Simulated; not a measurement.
# TiCl2, rutile type: two electronic states of one cell, part 2 of 2

Aim: solve TiCl2, rutile type (a known structure type filled with other elements, at an estimated volume) from each of its saved states, at one geometry and mesh, and see which is lowest and how they differ.

DFT, PBE, plane waves, PAW. The steps go on from the part before.

## Step 4: State B: the run

File input.yaml:

```yaml
crystal:
  lattice:
    - [5.88894937, 0.0, 0.0]
    - [0.0, 5.88894937, 0.0]
    - [0.0, 0.0, 3.87111074]
  atoms:
    - { symbol: Ti, position: [0.0, 0.0, 0.0], spin: 1.0 }
    - { symbol: Ti, position: [0.5, 0.5, 0.5], spin: -1.0 }
    - { symbol: Cl, position: [0.304, 0.304, 0.0] }
    - { symbol: Cl, position: [0.696, 0.696, 0.0] }
    - { symbol: Cl, position: [0.804, 0.196, 0.5] }
    - { symbol: Cl, position: [0.196, 0.804, 0.5] }
kpoints:
  mp_grid: { grid: [4, 4, 6], shift: [0, 0, 0] }
  band_path:
    path:
      - [0.0, 0.0, 0.0]
      - [0.0, 0.5, 0.0]
      - [0.5, 0.5, 0.0]
      - [0.0, 0.0, 0.0]
      - [0.0, 0.0, 0.5]
      - [0.0, 0.5, 0.5]
      - [0.5, 0.5, 0.5]
      - [0.0, 0.0, 0.5]
      - [0.0, 0.5, 0.0]
      - [0.0, 0.5, 0.5]
      - [0.5, 0.5, 0.0]
    npoints: 6
magnetization:
  spin_polarized: true
scf:
  occupations: { method: fermi_dirac }
  lower_state_search: "off"
  max_iter: 200
hamiltonian:
  pseudopotentials: { kind: paw }
  xc: pbe
basis:
  ecutwfc: 420
  fft_grid_basis: typed
output:
  forces: true
  stress: true
  eigenvalues: true
  bader: true
  populations: true
  elf: true
  write_potential: true
  volumetric_format: npy
  dos:
    e_range: [-12, 8]
    de: 0.05
    projected: { site_lists: { Cl: [Cl], Ti: [Ti] } }
checkpoint:
  read: saved_state
```

What it wrote:

```text
Warning: checkpoint.read: basis.xc_grid differs: saved 1, current 2 (points along each axis for each point of the dense box; where the key is left out runs that use forces, runs that use the stress, dielectric runs by a finite field, finite-displacement phonons, runs of phonons.displacement_patterns under a GGA or a meta-GGA, phonons by method: dfpt, dielectric runs by the response, runs on support functions, runs on PAW files under a meta-GGA or a hybrid on one, runs at kind: all_electron or under a hybrid on a GGA, runs under a text's formulas of a gradient, and runs on PAW files that evaluate rPW86 or Becke's exchange or LYP's correlation can take a finer level, which can go by the root key accuracy; a number is taken as typed: the saved number, typed, holds this deck to the state's level, where the deck is accepted there); the SCF iterates at this deck's level from the saved density; a trajectory continued from that state goes on on another energy surface; basis.xc_grid: 1, typed and accepted, keeps it on the saved one
Warning: RAYON_NUM_THREADS=1 ignored (pool sized by the plan → 1); use --threads N
Engine: dft, x86_64-unknown-linux-gnu
Pseudopotentials: kind: paw
Pseudopotential: Ti, paw, valence charge 12, recommended cutoff 420 eV (normal), Ti.paw
Pseudopotential: Cl, paw, valence charge 7, recommended cutoff 420 eV (normal), Cl.paw
Functional definition: PBE
  parameter kappa = 0.804
  parameter beta = 0.06672455060314922
  exchange = pbe_x(kappa = kappa, mu = beta*pi^2/3)
  correlation = pbe_c(beta = beta)
Crystal: 6 atoms, lattice volume = 134.249 Å³
Basis set: ecut = 420 eV, 2617 PW (Γ), exchange–correlation on 80×80×54 points (8 copies of the dense FFT grid, shifted against one another)
Bands: 33, of which v1, the nominal top of the filled ones, is band 26 counted from 1 (25 counted from 0)
Symmetry: 8 space group operations
Space group: Cmmm (ITA 65), of the structure as read, at distance tolerance 5.1e-5 Å
Magnetic group: BNS 136.498 (UNI 1158), of the structure as read, at distance tolerance 5.1e-5 Å
k-points: 28 of 96
Non-local potential: Ti, projectors of the file, l = 0: 3, l = 1: 2, l = 2: 3, l = 3: 1
Non-local potential: Cl, projectors of the file, l = 0: 2, l = 1: 2, l = 2: 2
PAW form: soft (Blöchl's): semilocal exchange-correlation on the pseudo side does not see the compensation charge
PAW one-centre angular grid: Ti, 590 points (default); XC on 64 Gauss nodes
PAW one-centre angular grid: Cl, 110 points (default); XC on 64 Gauss nodes
Initial density: read from a saved state, or passed on in memory by an earlier SCF of this step, an earlier step, the calling program or the single point that the run made first
Starting moments: Σ|m| = 2 μB on 2 of 6 sites; this step starts from the density that it was given
Initial wavefunctions: pseudopotential atomic-orbital guess
Functional: x = pbe(κ = 0.804, μ = 0.2195149727645171), c = pbe(β = 0.06672455060314922)
iter 1 solved again at ethr=3.71e-6 eV; its pass at ethr=3.10e-3 eV (dr2=1.93e-3 eV) is discarded
SCF iter   1: F=—  HF=-9325.331775 eV  |F-HF|=—  |Δ(HF+E_count)|=         —  Δρ=4.27e-3 (↑1.89e-3 ↓4.27e-3)  dr2=1.91e-3  dr2_m=8.73e-3  M=-4.000 μB ∫|m|=4.140 μB  β_m=0.30  ethr=3.71e-6  ⟨swp⟩=2.4  Hψ=10725  notcnv=0
preconditioner: auto → Kerker (q_TF=auto, 2.329 Å⁻¹)  [metal: Δε(μ)=0.006 eV  Ē_g=9.012 eV  σ=0.100 eV  W_gap=0.01  n_scr=30 (ndim 8)  ℏωp=19.2 eV  f_vac=0.052  D(μ)=5.00/eV (n_scr^D=38)]
spin=Collinear: Kerker preconditioning applied to the charge; magnetization (m = ρ↑ − ρ↓) channel mixes plain (no charge-response kernel on spin).
SCF iter   2: F=—  HF=-9325.397422 eV  |F-HF|=—  |Δ(HF+E_count)|=   6.56e-2  Δρ=3.14e-3 (↑1.33e-3 ↓3.14e-3)  dr2=2.76e-3  dr2_m=4.56e-3  M=-4.000 μB ∫|m|=4.139 μB  β_m=0.30  ethr=3.66e-6  ⟨swp⟩=2.0  Hψ=2939  notcnv=0
SCF iter   3: F=—  HF=-9325.440108 eV  |F-HF|=—  |Δ(HF+E_count)|=   4.27e-2  Δρ=2.45e-3 (↑9.37e-4 ↓2.45e-3)  dr2=4.52e-3  dr2_m=2.53e-3  M=-4.000 μB ∫|m|=4.138 μB  β_m=0.30  ethr=3.66e-6  ⟨swp⟩=2.0  Hψ=2700  notcnv=0
SCF iter   4: F=—  HF=-9325.474712 eV  |F-HF|=—  |Δ(HF+E_count)|=   3.46e-2  Δρ=9.86e-4 (↑8.80e-4 ↓9.86e-4)  dr2=7.24e-4  dr2_m=9.95e-4  M=-4.000 μB ∫|m|=4.138 μB  β_m=0.30  ethr=3.66e-6  ⟨swp⟩=2.0  Hψ=2933  notcnv=0
SCF iter   5: F=—  HF=-9325.486275 eV  |F-HF|=—  |Δ(HF+E_count)|=   1.16e-2  Δρ=6.59e-4 (↑6.28e-4 ↓6.59e-4)  dr2=7.68e-6  dr2_m=5.06e-4  M=-4.000 μB ∫|m|=4.137 μB  β_m=0.30  ethr=1.39e-6  ⟨swp⟩=2.0  Hψ=2579  notcnv=0
SCF iter   6: F=—  HF=-9325.492363 eV  |F-HF|=—  |Δ(HF+E_count)|=   6.09e-3  Δρ=5.19e-4 (↑4.47e-4 ↓5.19e-4)  dr2=1.15e-4  dr2_m=2.78e-4  M=-4.000 μB ∫|m|=4.137 μB  β_m=0.30  ethr=1.48e-8  ⟨swp⟩=2.0  Hψ=3381  notcnv=0
SCF iter   7: F=—  HF=-9325.495465 eV  |F-HF|=—  |Δ(HF+E_count)|=   3.10e-3  Δρ=3.40e-4 (↑3.16e-4 ↓3.40e-4)  dr2=3.48e-5  dr2_m=1.29e-4  M=-4.000 μB ∫|m|=4.137 μB  β_m=0.30  ethr=1.48e-8  ⟨swp⟩=2.0  Hψ=3378  notcnv=0
SCF iter   8: F=—  HF=-9325.497051 eV  |F-HF|=—  |Δ(HF+E_count)|=   1.59e-3  Δρ=2.28e-4 (↑2.22e-4 ↓2.28e-4)  dr2=1.83e-5  dr2_m=6.01e-5  M=-4.000 μB ∫|m|=4.137 μB  β_m=0.30  ethr=1.48e-8  ⟨swp⟩=2.0  Hψ=3251  notcnv=0
SCF iter   9: F=—  HF=-9325.497556 eV  |F-HF|=—  |Δ(HF+E_count)|=   5.05e-4  Δρ=1.75e-4 (↑1.57e-4 ↓1.75e-4)  dr2=1.28e-5  dr2_m=3.28e-5  M=-4.000 μB ∫|m|=4.137 μB  β_m=0.30  ethr=1.48e-8  ⟨swp⟩=2.0  Hψ=3258  notcnv=0
Mixer restart at iter 9: flushing history
spin-set hold released at iteration 9 (site moments contracting): the magnetisation degrees of freedom join the quasi-Newton model from the next iteration; the mixer history was flushed
SCF iter  10: F=—  HF=-9325.497962 eV  |F-HF|=—  |Δ(HF+E_count)|=   4.06e-4  Δρ=1.41e-4 (↑1.11e-4 ↓1.41e-4)  dr2=2.85e-5  dr2_m=1.65e-5  M=-4.000 μB ∫|m|=4.137 μB  β_m=0.36  ethr=1.48e-8  ⟨swp⟩=2.0  Hψ=2985  notcnv=0
SCF iter  11: F=—  HF=-9325.498197 eV  |F-HF|=—  |Δ(HF+E_count)|=   2.36e-4  Δρ=2.51e-4 (↑7.30e-5 ↓2.51e-4)  dr2=1.74e-4  dr2_m=2.53e-5  M=-4.000 μB ∫|m|=4.137 μB  β_m=0.15  ethr=1.48e-8  ⟨swp⟩=2.0  Hψ=3194  notcnv=0  recentre
SCF iter  12: F=—  HF=-9325.498279 eV  |F-HF|=—  |Δ(HF+E_count)|=   8.20e-5  Δρ=5.44e-5 (↑5.25e-5 ↓5.44e-5)  dr2=2.23e-7  dr2_m=3.45e-6  M=-4.000 μB ∫|m|=4.137 μB  β_m=0.56  ethr=1.48e-8  ⟨swp⟩=2.1  Hψ=2824  notcnv=0
iter 13 did not close the SCF: its close was put off for a magnetic moment that had not settled (scf_convergence_deferred on its scf_iter line)
SCF iter  13: F=-9325.498376 eV  HF=-9325.498376 eV  |F-HF|=6.82e-8  |Δ(HF+E_count)|=   9.67e-5  Δρ=6.24e-6 (↑3.05e-6 ↓6.24e-6)  dr2=4.89e-8  dr2_m=1.69e-8  M=-4.000 μB ∫|m|=4.137 μB  β_m=0.78  ethr=1.92e-10  ⟨swp⟩=10.7  Hψ=13580  notcnv=0
SCF iter  14: F=-9325.498376 eV  HF=-9325.498376 eV  |F-HF|=7.55e-8  |Δ(HF+E_count)|=   8.84e-8  Δρ=4.73e-6 (↑6.72e-7 ↓4.73e-6)  dr2=8.64e-8  dr2_m=6.43e-9  M=-4.000 μB ∫|m|=4.137 μB  ethr=9.41e-11  ⟨swp⟩=5.2  Hψ=10455  notcnv=0
WARN: the starting moments were not kept: 1 of 2 ended reversed and 1 kept their direction, counting a site from 0.1 of the cell's largest site moment. The largest reversed, site 0 (counted from 0, in the order of the report's site_moments_mub), started with +1.0 μB and closes at -1.5e0 μB in its sphere. The starting moments cancel, and the net magnetisation is 4.0e0 μB in size, over 0.1 of its absolute magnetisation of 4.1e0 μB. The SCF closed on another magnetic arrangement than the starting moments describe; that does not show which of the two is lower. This SCF took its magnetisation from a saved state (the deck's checkpoint.read, a session's seed or a resume), or from the single point or search that the run made first, and not from the starting moments. Where the run's atoms have moved since that state, how it is taken is a key of its own (checkpoint.density_extrapolation: follow_atoms, where typed, takes the whole of its magnetisation to them with its atoms, but for some exceptions; the density_extrapolation keyword of a session's seed is the same key). To be rid of a resumed run's state, run its deck in a fresh run directory. To be rid of the state of a single point that the run made first, give starting moments in the input or, where a deck that gives them still makes one, type scf.lower_state_search: off. To try another start, run it without that state.
SCF 1 converged in 14 iterations: F = -9325.498376 eV  dr2 = 8.64e-8
NSCF: frozen V_eff on 61 k-points
SCF converged after 14 iterations
Magnetization: -3.9998 μB (24.0001 up, 27.9999 down)
Absolute magnetization: 4.1360 μB (∫|ρ↑−ρ↓|, with the PAW one-centre terms)
Spin contamination: 0.0145 ħ² per cell (⟨S²⟩ above its minimum at these occupations)
Per-site moments (μB) at R_I (Å): [(-1.5067855712900755, 1.0443603012246847), (-1.5066622537953458, 1.0443603012246847), (0.0003021297967677392, 1.0443603012246847), (0.0003021297967678289, 1.044360301224685), (0.00030077967449133853, 1.0443603012246847), (0.00030077967449137555, 1.0443603012246847)]
Free energy (F): -9325.498376 eV
Harris-Foulkes:  -9325.498376 eV  (|F-HF|=7.55e-8)
Internal energy: -9325.335485 eV  (E = F + TS)
E sigma→0 (E₀):  -9325.416931 eV
Entropy (-TS):   -0.162891 eV (-27.149 meV/atom)
Fermi energy:    7.501785 eV
--- Per-component energies (eV) ---
  E_band       = -512.799069
  E_kinetic    = 1190.257331
  E_local      = -3422.641522  (includes V_loc(G=0)·N_el)
  E_nonlocal   = 139.212770
  E_hartree    = 1323.050167
  E_xc         = -622.035302
  E_vxc        = -730.188613  (∫ρ·V_xc dr)
  E_paw        = -4737.133586  (= ΣΔE_a)
  E_vpaw       = -335.538172  (= ΣTr[D̂ρ^β])
  E_aug_tail   = 0.000590  (compensation charges beyond the density's cutoff)
  E_ewald      = -3196.045933
  E_smearing   = -0.162891  (= −TS)
  E_closure    = 0.000000  (closes the sum)
  Σ components = -9325.498376   (vs F -9325.498376, Δ=0.00e0)
--- Forces (eV/Å), atoms counted from 1 ---
  atom   1  Ti    -0.00000000    -0.00000000     0.00000000
  atom   2  Ti     0.00000000     0.00000000     0.00000000
  atom   3  Cl    -0.09362191    -0.09362191     0.00000000
  atom   4  Cl     0.09362191     0.09362191     0.00000000
  atom   5  Cl    -0.09364891     0.09364891     0.00000000
  atom   6  Cl     0.09364891    -0.09364891     0.00000000
  max |Σ_I F_I| component: 2.78e-17 eV/Å
--- Stress (GPa, compression-positive) ---
       -0.037236       0.000021       0.000000
        0.000021      -0.037236       0.000000
        0.000000       0.000000      -0.973585
  P = ⅓ Tr σ = -0.3494 GPa (-3.494 kbar)
--- Band table (eV; the first three rows and the last of 56) ---
  k-point 0 ↑: bands = ["-48.9505", "-48.9501", "-25.4208", "-25.4207", "-25.3108", "-25.3107", "-25.0875", "-25.0851", "-10.1956", "-9.4371", "-9.3870", "-9.3870", "-0.1079", "1.2065", "1.2101", "1.8116", "1.8116", "1.9964", "2.0035", "2.0036", "3.1299", "3.4963", "3.4963", "3.7807", "8.1909", "8.4275", "8.6716", "8.8082", "8.8082", "9.1679", "9.8091", "10.1482", "10.4644"]
  k-point 1 ↑: bands = ["-48.9502", "-48.9498", "-25.4203", "-25.4202", "-25.3090", "-25.3089", "-25.0961", "-25.0941", "-10.0982", "-9.4307", "-9.3892", "-9.3892", "0.0495", "1.2368", "1.3735", "1.6433", "1.6433", "1.6979", "2.1774", "2.1774", "2.6175", "3.3075", "3.3075", "3.6265", "8.4495", "8.6101", "8.7114", "8.8357", "8.8357", "9.4190", "9.6710", "10.2461", "10.2462"]
  k-point 2 ↑: bands = ["-48.9495", "-48.9492", "-25.4192", "-25.4191", "-25.3053", "-25.3053", "-25.1132", "-25.1120", "-9.8580", "-9.4596", "-9.3937", "-9.3937", "0.4464", "1.2267", "1.2569", "1.5663", "1.5663", "1.7091", "1.8338", "2.2673", "2.2673", "2.9225", "2.9225", "3.1626", "8.6122", "8.8102", "9.1075", "9.1075", "9.2524", "9.3042", "9.8197", "9.8745", "10.0565"]
  k-point 27 ↓: bands = ["-50.5022", "-50.5022", "-26.8771", "-26.8771", "-26.8409", "-26.8408", "-26.7890", "-26.7890", "-9.5790", "-9.5790", "-9.4398", "-9.4398", "0.1059", "0.1059", "0.7869", "0.7869", "1.7700", "1.7700", "2.1037", "2.1038", "2.9980", "2.9980", "3.2317", "3.2317", "7.2829", "7.2830", "7.3126", "7.3126", "7.4897", "7.4898", "8.9205", "8.9205", "9.1799"]
--- Löwdin populations: 6 sites ---
  site symbol       q [e]    m [muB]
     0     Ti     11.2048    -1.9985
     1     Ti     11.2046    -1.9983
     2     Cl      7.3424     0.0269
     3     Cl      7.3424     0.0269
     4     Cl      7.3424     0.0269
     5     Cl      7.3424     0.0269
  spilling = 0.004253 (of n_electrons = 52.000000)
--- Bader charges: 6 sites ---
  site symbol  charge [e]  shift [e]    m [muB]
     0     Ti      1.4812     0.0004    -1.7324
     1     Ti      1.4812     0.0004    -1.7324
     2     Cl     -0.7406     0.0002    -0.1338
     3     Cl     -0.7406     0.0002    -0.1338
     4     Cl     -0.7406     0.0002    -0.1338
     5     Cl     -0.7406     0.0002    -0.1338
  estimated error of the sums over rays = 1.8e-4 e
```

Wall time 92 s (1 thread of an x86-64 CPU, shared host); peak memory 0.64 GiB.

## Step 5: What state B looks like

Counts of states in windows (eV from the Fermi level; tetrahedra), total and projected:

```csv
from,to,total,up,down,Cl p,Ti d
-8.0,-7.0,1.52,0.37,1.15,1.24,0.08
-7.0,-6.0,5.53,2.98,2.55,4.81,0.41
-6.0,-5.0,9.54,4.86,4.68,8.51,0.84
-5.0,-4.0,7.17,3.68,3.51,6.83,0.29
-4.0,-3.0,0.22,0.12,0.10,0.22,0.00
-3.0,-2.0,0.00,0.00,0.00,0.00,0.00
-2.0,-1.0,0.00,0.00,0.00,0.00,0.00
-1.0,0.0,4.07,0.00,4.07,0.13,3.80
0.0,1.0,2.23,0.28,1.96,0.18,1.99
```

The bands computed are complete only to about 1.6 eV above the Fermi level.

By element, from the tables in the log (a charge is positive for electrons lost): Löwdin charges also hold the electrons that the projection spills.

```csv
element,atoms,Bader charge (e),Bader volume (Å³),Löwdin charge (e),"Bader moment, size (μB)"
Ti,2,+1.48,12.1,+0.79,1.73
Cl,4,-0.74,27.5,-0.34,0.13
```

The Löwdin projection spills 0.4 % of the electrons and depends on the orbitals chosen; where it disagrees with Bader's partition, neither is an observable.

The main site moments: Ti1 down, Ti2 down.

## Step 6: Comparison

The summary covers parts 1 to 2.

```csv
state,free energy (meV/atom),largest site moment (μB),size of the net moment (μB/cell),gap (eV),pressure (GPa),largest force (eV/Å),SCF cycles
A,150.4,–,–,metal,-2.8,0.31,7
B,0.0,1.51,4.00,half-metal,-0.3,0.13,14
```

What this shows: State B lies lowest, 150.4 meV per atom under state A. They differ in kind: A is a metal, B is a half-metal. At the same volume their pressures differ by 2.5 GPa, the state with the larger moments having the higher pressure, so it wants the larger volume. Not all runs allow spin: where it is off, the gap in energy is mostly the cost of forbidding moments, not two ends of one search.
